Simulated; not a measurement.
**The F-SiSi-F chair monolayer under a gate**

Wanted: Fermi level and gate voltage of the F-SiSi-F chair monolayer as it is charged.

Main program and level: unnamed code; plane-wave DFT, PBE-D3(BJ), built-in PAW.

### 1. Set-up

The cell holds 4 atoms: 2 F and 2 Si. Its edges and angles: a = 3.663 Å, b = 3.663 Å, c = 39.200 Å, α = 90.0°, β = 90.0°, γ = 120.0°. Vacuum lies along c.

### 2. Relaxation

The starting cell is a guess, so the in-plane lattice and the atoms are relaxed first, with the slab cut off from its images along the normal.

File input.yaml:

```yaml
crystal:
  lattice:
    - [3.663, 0.0, 0.0]
    - [-1.8315, 3.1722510541, 0.0]
    - [0.0, 0.0, 39.2000000002]
  atoms:
    - { symbol: F, position: [0.6666666667, 0.3333333333, 0.4477040816] }
    - { symbol: Si, position: [0.6666666667, 0.3333333333, 0.4905612245] }
    - { symbol: Si, position: [0.3333333333, 0.6666666667, 0.5094387755] }
    - { symbol: F, position: [0.3333333333, 0.6666666667, 0.5522959184] }
  periodic: [true, true, false]
kpoints:
  mp_grid: { grid: [12, 12, 1] }
hamiltonian:
  xc: pbe
  dispersion: d3bj
scf:
  occupations: { method: fermi_dirac, width: 0.05 }
  convergence: { dr2_threshold: 1.0e-09 }
relax:
  f_tol: 0.004
  max_steps: 90
  cell: {}
output:
  write_potential: true
  write_density: true
  volumetric_format: npy
```

Launch:

```bash
dft run input.yaml --threads 4 --pin off --max-ram 6144MiB --backend cpu --events-out ev --progress --plain --runs-dir out
```

Numbers of over 12 decimals in the logs are rounded to 6 here.

The log of the run:

```text
Warning: relax.cell: scf.convergence.dr2_threshold = 1e-9 eV is looser than the 2.01197122807e-10 eV advised for a relaxation that steers and ends on the stress (1e-10 eV for each atom of the cell: 4, times the square of relax.cell.stress_2d_tol = 0.05 N/m over 14.1 Å (the atoms' height at the walk's start and 5 Å past either face), 3.546e-2 GPa, over a crystal's default 0.05). What an SCF threshold leaves in a stress goes as its square root, and in the free energy as the threshold itself, and one threshold admits the most on a small cell: [figures from the program's tests cut] Set scf.convergence.dr2_threshold to 2.01197122807e-10 eV or tighter. [rest of the remark cut]
Engine: dft, aarch64-unknown-linux-gnu
Pseudopotentials: kind: paw
Pseudopotential: F, paw, valence charge 7, recommended cutoff 420 eV (normal), F.paw
Pseudopotential: Si, paw, valence charge 4, recommended cutoff 420 eV (normal), Si.paw
Functional definition: PBE
  parameter kappa = 0.804
  parameter beta = 0.066725
  exchange = pbe_x(kappa = kappa, mu = beta*pi^2/3)
  correlation = pbe_c(beta = beta)
Crystal: 4 atoms, lattice volume = 455.502 Å³
Basis set: ecut = 420 eV, 8819 PW (Γ), exchange–correlation on 50×50×540 points (8 copies of the dense FFT grid, shifted against one another)
Bands: 15, of which v1, the nominal top of the filled ones, is band 11 counted from 1 (10 counted from 0)
Symmetry: 12 space group operations
Space group: P-3m1 (ITA 164), of the structure as read, at distance tolerance 7.7e-5 Å
k-points: 19 of 144
Non-local potential: F, projectors of the file, l = 0: 2, l = 1: 2, l = 2: 1
Non-local potential: Si, projectors of the file, l = 0: 2, l = 1: 2, l = 2: 2
PAW form: soft (Blöchl's): semilocal exchange-correlation on the pseudo side does not see the compensation charge
PAW one-centre angular grid: F, 110 points (default); XC on 64 Gauss nodes
PAW one-centre angular grid: Si, 110 points (default); XC on 64 Gauss nodes
Initial density: superposition of atomic densities (neutral atoms: chi_scale 0, normalization atom), corrected by the library's trained network
Initial wavefunctions: pseudopotential atomic-orbital guess
Functional: x = pbe(κ = 0.804, μ = 0.219515), c = pbe(β = 0.066725)
SCF iter   1: F=—  HF=-2889.549948 eV  |F-HF|=—  |Δ(HF+E_count)|=         —  Δρ=1.96e-3  dr2=2.01e-2  ethr=1.77e-3  ⟨swp⟩=12.9  Hψ=2839  notcnv=0
preconditioner: auto → LDOS  [insulator: Δε(μ)=0.185 eV  Ē_g=9.769 eV  σ=0.050 eV  W_gap=0.71  n_scr=20 (ndim 8)  ℏωp=7.4 eV  f_vac=0.829  D(μ)=0.10/eV (n_scr^D=2)  ε∞_Penn≈1.6  β→1.0]
SCF iter   2: F=—  HF=-2889.546902 eV  |F-HF|=—  |Δ(HF+E_count)|=   3.05e-3  Δρ=7.39e-4  dr2=2.10e-3  ethr=9.14e-5  ⟨swp⟩=4.2  Hψ=841  notcnv=0
SCF iter   3: F=—  HF=-2889.546236 eV  |F-HF|=—  |Δ(HF+E_count)|=   6.66e-4  Δρ=4.89e-4  dr2=6.13e-4  ethr=9.56e-6  ⟨swp⟩=2.6  Hψ=636  notcnv=0
SCF iter   4: F=—  HF=-2889.546092 eV  |F-HF|=—  |Δ(HF+E_count)|=   1.45e-4  Δρ=1.29e-4  dr2=6.99e-5  ethr=2.79e-6  ⟨swp⟩=2.7  Hψ=574  notcnv=0
SCF iter   5: F=—  HF=-2889.545764 eV  |F-HF|=—  |Δ(HF+E_count)|=   3.27e-4  Δρ=2.31e-5  dr2=2.24e-6  ethr=3.18e-7  ⟨swp⟩=3.0  Hψ=561  notcnv=0
SCF iter   6: F=—  HF=-2889.545779 eV  |F-HF|=—  |Δ(HF+E_count)|=   1.45e-5  Δρ=4.20e-6  dr2=5.41e-8  ethr=1.02e-8  ⟨swp⟩=2.9  Hψ=597  notcnv=0
SCF iter   7: F=—  HF=-2889.545779 eV  |F-HF|=—  |Δ(HF+E_count)|=   1.06e-7  Δρ=5.35e-7  dr2=1.76e-9  ethr=2.46e-10  ⟨swp⟩=3.3  Hψ=652  notcnv=0
SCF iter   8: F=-2889.545779 eV  HF=-2889.545779 eV  |F-HF|=4.64e-11  |Δ(HF+E_count)|=   3.34e-9  Δρ=6.78e-8  dr2=1.05e-11  ethr=4.55e-12  ⟨swp⟩=11.3  Hψ=2273  notcnv=0
SCF 1 converged in 8 iterations: F = -2889.545779 eV  dr2 = 1.05e-11
  greatest PAW one-centre occupation: 0.932 electrons in one spin orbital (limit 2), on the F atom at site 3 (counted from 0), in its partial waves of l = 0
relax step   1: F+E_penalty+E_count = -2889.54577899 eV  Δ(F+E_penalty+E_count) = +0.000e0 eV  max|allowed force component| = 2.158e0 eV/Å  Δτ_max = 0.0000 Å  P = +7.022 N/m  Ω = 455.502 Å³  fix = [c, alpha, beta]  reactions: c +0.000 N/m  (8 SCF iters, accepted)
Crystal: 4 atoms, lattice volume = 487.973 Å³
Basis set: ecut = 420 eV, 9563 PW (Γ), exchange–correlation on 50×50×540 points (8 copies of the dense FFT grid, shifted against one another)
Initial density: handed on by an earlier stage of this run
Initial wavefunctions: those handed on with the density
iter 1 solved again at ethr=1.10e-4 eV; its pass at ethr=3.10e-3 eV (dr2=2.41e-2 eV) is discarded
SCF iter   1: F=—  HF=-2889.828839 eV  |F-HF|=—  |Δ(HF+E_count)|=         —  Δρ=3.42e-3  dr2=2.49e-2  ethr=1.10e-4  ⟨swp⟩=2.8  Hψ=2620  notcnv=0
preconditioner: auto → Resta (q_TF=auto, 1.628 Å⁻¹)  ε∞=1.5  [insulator: Δε(μ)=0.415 eV  Ē_g=9.812 eV  σ=0.050 eV  W_gap=0.97  n_scr=20 (ndim 8)  ℏωp=7.1 eV  f_vac=0.834  D(μ)=0.01/eV (n_scr^D=0)  ε∞_Penn≈1.5  vacuum switching on, ρ_ref=7.0e-3 e/Å³]
SCF iter   2: F=—  HF=-2889.824442 eV  |F-HF|=—  |Δ(HF+E_count)|=   4.40e-3  Δρ=1.42e-3  dr2=5.18e-3  ethr=1.10e-4  ⟨swp⟩=3.2  Hψ=558  notcnv=0
SCF iter   3: F=—  HF=-2889.824977 eV  |F-HF|=—  |Δ(HF+E_count)|=   5.35e-4  Δρ=9.52e-4  dr2=2.58e-3  ethr=2.35e-5  ⟨swp⟩=2.8  Hψ=580  notcnv=0
SCF iter   4: F=—  HF=-2889.824403 eV  |F-HF|=—  |Δ(HF+E_count)|=   5.74e-4  Δρ=1.26e-4  dr2=4.98e-5  ethr=1.17e-5  ⟨swp⟩=2.9  Hψ=572  notcnv=0
SCF iter   5: F=—  HF=-2889.823996 eV  |F-HF|=—  |Δ(HF+E_count)|=   4.07e-4  Δρ=2.68e-5  dr2=1.88e-6  ethr=2.26e-7  ⟨swp⟩=3.0  Hψ=610  notcnv=0
SCF iter   6: F=—  HF=-2889.824015 eV  |F-HF|=—  |Δ(HF+E_count)|=   1.87e-5  Δρ=7.39e-6  dr2=1.25e-7  ethr=8.53e-9  ⟨swp⟩=3.2  Hψ=604  notcnv=0
SCF iter   7: F=—  HF=-2889.824015 eV  |F-HF|=—  |Δ(HF+E_count)|=   2.48e-9  Δρ=2.50e-6  dr2=1.20e-8  ethr=5.68e-10  ⟨swp⟩=2.8  Hψ=583  notcnv=0
SCF iter   8: F=-2889.824015 eV  HF=-2889.824015 eV  |F-HF|=1.46e-11  |Δ(HF+E_count)|=   1.65e-9  Δρ=1.74e-7  dr2=6.99e-11  ethr=4.55e-12  ⟨swp⟩=9.2  Hψ=2455  notcnv=0
SCF 2 converged in 8 iterations: F = -2889.824015 eV  dr2 = 6.99e-11
relax step   2: F+E_penalty+E_count = -2889.82401497 eV  Δ(F+E_penalty+E_count) = -2.782e-1 eV  max|allowed force component| = 1.229e0 eV/Å  Δτ_max = 0.0343 Å  P = +2.914 N/m  Ω = 487.973 Å³  energy of the carried Pulay correction = -1.193e-2 eV  fix = [c, alpha, beta]  reactions: c +0.000 N/m  (8 SCF iters, accepted)
Crystal: 4 atoms, lattice volume = 512.669 Å³
Basis set: ecut = 420 eV, 10151 PW (Γ), exchange–correlation on 50×50×540 points (8 copies of the dense FFT grid, shifted against one another)
[...]
greatest PAW one-centre occupation: 0.933 electrons in one spin orbital (limit 2), on the F atom at site 3 (counted from 0), in its partial waves of l = 0
relax step   3: F+E_penalty+E_count = -2889.90287486 eV  Δ(F+E_penalty+E_count) = -7.886e-2 eV  max|allowed force component| = 2.117e-1 eV/Å  Δτ_max = 0.0308 Å  P = +0.216 N/m  Ω = 512.669 Å³  energy of the carried Pulay correction = -2.048e-2 eV  fix = [c, alpha, beta]  reactions: c +0.000 N/m  (8 SCF iters, accepted)
[... from here on, the SCF cycles and remarks between the steps are left out ...]
relax step   4: F+E_penalty+E_count = -2889.90226896 eV  Δ(F+E_penalty+E_count) = +6.059e-4 eV  max|allowed force component| = 1.288e-1 eV/Å  Δτ_max = 0.0177 Å  P = -0.069 N/m  Ω = 512.665 Å³  energy of the carried Pulay correction = -2.048e-2 eV  fix = [c, alpha, beta]  (7 SCF iters, rejected (line search))
relax step   5: F+E_penalty+E_count = -2889.90391979 eV  Δ(F+E_penalty+E_count) = -1.045e-3 eV  max|allowed force component| = 1.207e-2 eV/Å  Δτ_max = 0.0070 Å  P = +0.001 N/m  Ω = 513.703 Å³  energy of the carried Pulay correction = -2.082e-2 eV  fix = [c, alpha, beta]  reactions: c +0.000 N/m  (7 SCF iters, accepted)
relax step   6: F+E_penalty+E_count = -2889.90392582 eV  Δ(F+E_penalty+E_count) = -6.028e-6 eV  max|allowed force component| = 1.626e-3 eV/Å  Δτ_max = 0.0005 Å  P = -0.001 N/m  Ω = 513.699 Å³  energy of the carried Pulay correction = -2.082e-2 eV  fix = [c, alpha, beta]  reactions: c -0.000 N/m  (5 SCF iters, accepted)
relax step   7: F+E_penalty+E_count = -2889.95700337 eV  Δ(F+E_penalty+E_count) = -5.308e-2 eV  max|allowed force component| = 5.981e-3 eV/Å  Δτ_max = 0.0000 Å  P = +0.827 N/m  Ω = 513.699 Å³  fix = [c, alpha, beta]  reactions: c +0.000 N/m  stress off target by 8.27e-1 N/m on what of the cell is left free  SCF on the basis re-selected at this cell (its energy is not comparable with the rows above)  (6 SCF iters)
relax step   8: F+E_penalty+E_count = -2889.96128981 eV  Δ(F+E_penalty+E_count) = -4.286e-3 eV  max|allowed force component| = 1.499e-3 eV/Å  Δτ_max = 0.0062 Å  P = +0.207 N/m  Ω = 522.872 Å³  energy of the carried Pulay correction = -3.228e-3 eV  fix = [c, alpha, beta]  reactions: c +0.000 N/m  (9 SCF iters, accepted)
relax step   9: F+E_penalty+E_count = -2889.95989210 eV  Δ(F+E_penalty+E_count) = +1.398e-3 eV  max|allowed force component| = 1.591e-3 eV/Å  Δτ_max = 0.0032 Å  P = -0.087 N/m  Ω = 527.516 Å³  energy of the carried Pulay correction = -5.069e-3 eV  fix = [c, alpha, beta]  reactions: c -0.000 N/m  (7 SCF iters, accepted)
relax step  10: F+E_penalty+E_count = -2889.96054923 eV  Δ(F+E_penalty+E_count) = -6.571e-4 eV  max|allowed force component| = 1.729e-4 eV/Å  Δτ_max = 0.0009 Å  P = -0.001 N/m  Ω = 526.141 Å³  energy of the carried Pulay correction = -4.509e-3 eV  fix = [c, alpha, beta]  reactions: c -0.000 N/m  (6 SCF iters, accepted)
iter 1 solved again at ethr=3.52e-7 eV; its pass at ethr=3.10e-3 eV (dr2=7.75e-5 eV) is discarded
SCF iter   1: F=—  HF=-2889.965502 eV  |F-HF|=—  |Δ(HF+E_count)|=         —  Δρ=9.03e-5  dr2=6.54e-6  ethr=3.52e-7  ⟨swp⟩=4.8  Hψ=3809  notcnv=0
preconditioner: auto → Resta (q_TF=auto, 1.607 Å⁻¹)  ε∞=1.5  [insulator: Δε(μ)=0.647 eV  Ē_g=9.776 eV  σ=0.050 eV  W_gap=1.00  n_scr=20 (ndim 8)  ℏωp=6.9 eV  f_vac=0.836  D(μ)=0.00/eV (n_scr^D=0)  ε∞_Penn≈1.5  vacuum switching on, ρ_ref=6.9e-3 e/Å³]
SCF iter   2: F=—  HF=-2889.965266 eV  |F-HF|=—  |Δ(HF+E_count)|=   2.37e-4  Δρ=3.97e-5  dr2=2.99e-6  ethr=2.97e-8  ⟨swp⟩=2.4  Hψ=513  notcnv=0
SCF iter   3: F=—  HF=-2889.965358 eV  |F-HF|=—  |Δ(HF+E_count)|=   9.28e-5  Δρ=2.26e-5  dr2=4.42e-7  ethr=1.36e-8  ⟨swp⟩=3.1  Hψ=589  notcnv=0
SCF iter   4: F=—  HF=-2889.965430 eV  |F-HF|=—  |Δ(HF+E_count)|=   7.19e-5  Δρ=1.31e-6  dr2=9.00e-9  ethr=2.01e-9  ⟨swp⟩=2.4  Hψ=524  notcnv=0
SCF iter   5: F=-2889.965431 eV  HF=-2889.965431 eV  |F-HF|=2.15e-7  |Δ(HF+E_count)|=   7.88e-7  Δρ=4.50e-7  dr2=3.46e-10  ethr=4.55e-12  ⟨swp⟩=14.2  Hψ=2895  notcnv=0
SCF 11 converged in 5 iterations: F = -2889.965431 eV  dr2 = 3.46e-10
relax step  11: F+E_penalty+E_count = -2889.96543123 eV  Δ(F+E_penalty+E_count) = -4.882e-3 eV  max|allowed force component| = 9.598e-4 eV/Å  Δτ_max = 0.0000 Å  P = +0.035 N/m  Ω = 526.141 Å³  fix = [c, alpha, beta]  reactions: c +0.000 N/m  stress off target by 3.47e-2 N/m on what of the cell is left free  SCF on the basis re-selected at this cell (its energy is not comparable with the rows above)  (5 SCF iters)
basis re-selected at this cell: Δ(F+E_penalty+E_count) = -4.882e-3 eV, ΔP = +0.036 N/m vs the last step (what re-selecting the basis moved, of the pressure what is left beyond the Pulay correction that the steps carried, after the strain that the cell walked since its last selection, with what the two solves' SCF thresholds leave and, on support functions, any second-order correction that the steps lacked; it is no m [...]
WARN: The output density's exchange-correlation potential varies sharply where the density is thin. Do not read a vacuum level from v_tot or v_xc, or from such a field of the output density. On a cell that repeats whose density bears no net charge and no dipole along the vacuum's axis use v_es (v_loc + v_h of the components); under efield.dipole_correction with no amplitude use v_es + v_field, which holds any externa [...]
SCF converged after 5 iterations
Free energy (F): -2889.965431 eV
Harris-Foulkes:  -2889.965431 eV  (|F-HF|=2.15e-7)
Internal energy: -2889.965404 eV  (E = F + TS)
E sigma→0 (E₀):  -2889.965418 eV
Entropy (-TS):   -0.000027 eV (-0.007 meV/atom)
Fermi energy:    -6.077637 eV
--- Per-component energies (eV) ---
  E_band       = -335.535366
  E_kinetic    = 495.255878
  E_local      = -27435.972458  (includes V_loc(G=0)·N_el)
  E_nonlocal   = 197.279119
  E_hartree    = 13420.925320
  E_xc         = -269.273335
  E_vxc        = -297.018779  (∫ρ·V_xc dr)
  E_paw        = -1426.426691  (= ΣΔE_a)
  E_vpaw       = -136.933824  (= ΣTr[D̂ρ^β])
  E_aug_tail   = 0.004128  (compensation charges beyond the density's cutoff)
  E_ewald      = 12128.614188
  E_disp       = -0.371553  (pairwise vdW)
  E_smearing   = -0.000027  (= −TS)
  E_closure    = -0.000000  (closes the sum)
  Σ components = -2889.965431   (vs F -2889.965431, Δ=0.00e0)
--- Forces (eV/Å), atoms counted from 1 ---
  atom   1  F      0.00000000    -0.00000000    -0.00095977
  atom   2  Si     0.00000000    -0.00000000     0.00091679
  atom   3  Si     0.00000000     0.00000000    -0.00091679
  atom   4  F      0.00000000     0.00000000     0.00095977
  max |Σ_I F_I| component: 0.00e0 eV/Å
--- 2D stress c σ (N/m, compression-positive) ---
        0.034684      -0.000000      -0.000000
       -0.000000       0.034684      -0.000000
       -0.000000      -0.000000       0.000000
  P = ½ c Tr σ = 0.0347 N/m
--- Band table (eV; the first three rows and the last of 19) ---
  k-point 0: bands = [... 7 lower, -11.4587, -11.4587, -6.4236, -6.4236, -5.7765, -2.7047, -2.7047, -2.6349]
  k-point 1: bands = [... 7 lower, -11.4611, -11.4475, -7.0061, -6.5479, -5.4975, -2.8528, -2.4213, -2.1877]
  k-point 2: bands = [... 7 lower, -11.4690, -11.4168, -7.9671, -6.8280, -5.1465, -3.1917, -1.6704, -1.1354]
  k-point 18: bands = [... 7 lower, -11.6689, -10.6961, -10.6961, -8.9509, -2.0242, -2.0242, -0.2590, -0.1755]
  the weakly bound empty levels are not read free of the cell's end (no_gap_told)
--- Relaxed structure (9 steps of the walk, 8 accepted, 2 SCFs on fresh bases) ---
  F+E_penalty+E_count = -2889.96543123 eV   max|allowed force component| = 9.598e-4 eV/Å   (the final SCF, on the basis selected at the relaxed cell)
  cell:  # Å, volume = 526.1411 Å³
    - [3.936795, 0.0, 0]
    - [-1.968397, 3.409364, 0]
    - [0, 0, 39.2000000002]
  atoms:
    - { symbol: F, position: [0.666667, 0.333333, 0.449468] }
    - { symbol: Si, position: [0.666667, 0.333333, 0.490961] }
    - { symbol: Si, position: [0.333333, 0.666667, 0.509039] }
    - { symbol: F, position: [0.333333, 0.666667, 0.550532] }
```

Elapsed: 21 s, on 4 threads of Arm Neoverse V2, shared host; peak memory 0.8 GiB; 80 s of CPU time.

Step by step:

| step | energy less that of the first step (eV) | largest force component (eV/Å) | volume (Å³) |
| --- | --- | --- | --- |
| 1 | 0.0000 | 2.1584 | 455.50 |
| 2 | -0.2782 | 1.2294 | 487.97 |
| 3 | -0.3571 | 0.2117 | 512.67 |
| 4 | -0.3565 | 0.1288 | 512.67 |
| 5 | -0.3581 | 0.0121 | 513.70 |
| 6 | -0.3581 | 0.0016 | 513.70 |
| 7* | -0.4112 | 0.0060 | 513.70 |
| 8 | -0.4155 | 0.0015 | 522.87 |
| 9 | -0.4141 | 0.0016 | 527.52 |
| 10 | -0.4148 | 0.0002 | 526.14 |
| 11* | -0.4197 | 0.0010 | 526.14 |

Relaxation steps marked * repeat the geometry before them on a plane-wave basis chosen anew for their cell, so energy and pressure can jump there. Relaxation step 4 was tried and not accepted.

The run keeps the 12 symmetry operations that it works with, so distortions that break them were not tested.

| cell as run | before | after | change |
| --- | --- | --- | --- |
| a (Å) | 3.663 | 3.937 | +7.5 % |
| b (Å) | 3.663 | 3.937 | +7.5 % |

The atoms that moved most (Å, along periodic axes as changes of fractional coordinates times the final cell, across vacuum about the mean position):

| atom | dx | dy | dz | length |
| --- | --- | --- | --- | --- |
| F4 | 0.000 | 0.000 | -0.069 | 0.069 |
| F1 | 0.000 | 0.000 | 0.069 | 0.069 |
| Si2 | 0.000 | 0.000 | 0.016 | 0.016 |
| Si3 | 0.000 | 0.000 | -0.016 | 0.016 |

The relaxed structure:

```xyz
4
Lattice="3.9368 0.0000 0.0000 -1.9684 3.4094 0.0000 0.0000 0.0000 39.2000" Properties=species:S:1:pos:R:3
F     1.9684    1.1365   17.6192
Si    1.9684    1.1365   19.2457
Si    0.0000    2.2729   19.9543
F     0.0000    2.2729   21.5808
```

The lattice constant a goes from 3.663 to 3.937 Å.

[end of part 1 of 3]

[Logs are printed without paths, hosts, clocks, repeated set-up lines and the standing remarks that a program may print on its own settings, such as how far it seeks lower states.]

[Hosts, paths, dates, database ids (printed as entryN), source tags and the programs' standing remarks are cut or masked in the printed files.]

[Maps of the electrostatic potential energy from the program leave out the sawtooth potential of an applied field or a dipole correction, so their vacuum need not be flat; planar profiles and work functions include it.]
